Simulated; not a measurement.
**Stability of a relaxed cell of HfH$_{2}$**

Atoms and cell were relaxed at zero pressure (-24.4 % in volume from the start). The relaxed cell:

```yaml
crystal:
  lattice:
    - [0.00000, 2.35162, 2.35162]
    - [2.35162, 0.00000, 2.35162]
    - [2.35162, 2.35162, 0.00000]
  atoms:
    - { symbol: H, position: [0.25000, 0.25000, 0.25000] }
    - { symbol: H, position: [0.75000, 0.75000, 0.75000] }
    - { symbol: Hf, position: [0.00000, 0.00000, 0.00000] }
```

Space group Fm-3m (No. 225); conventional cell a = 4.703 Å, b = 4.703 Å, c = 4.703 Å, α = 90.00°, β = 90.00°, γ = 90.00°.

Computed with plane-wave PAW DFT: r2SCAN, 500 eV cutoff, 11×11×11 Γ-centred mesh, fermi-dirac occupations of width 0.100 eV. Spin: none; no U, no spin-orbit coupling.

What is its formation energy?

-0.521 eV an atom at 0 K against the elements' lowest computed crystals and the free molecules of gases, with no empirical correction.

Is it stable against splitting into other phases?

Among the phases that we computed and relaxed alike, the lowest mixture with other formulas is 11 % Hf + 89 % HfH3 (shares of atoms). The cell lies 304 meV an atom below it, so this formula doesn't split. No lower structure of the same formula is in the table beyond the error of 20 meV, so it is stable at this level.

The start was: a known structure type with other elements put in, at an estimated volume. An invented cell need not be a known compound.

Caveats: differences under 20 meV an atom lie within the error of meshes and cutoff; the relaxation keeps the start's symmetry, so a distorted cell may lie lower; zero-point energy is left out, some tens of meV an atom in hydrides, and rivals outside our set may lie lower.

Run time: the run behind this (3 atoms in its input) took 23 s of wall time on 2 threads of Arm Neoverse V1. Launch command: `dft run input.yaml --threads 2 --pin off --max-ram 3584MiB --backend cpu --events-out ev --progress --plain --runs-dir out`. The host was shared with other jobs. The program was a development build.
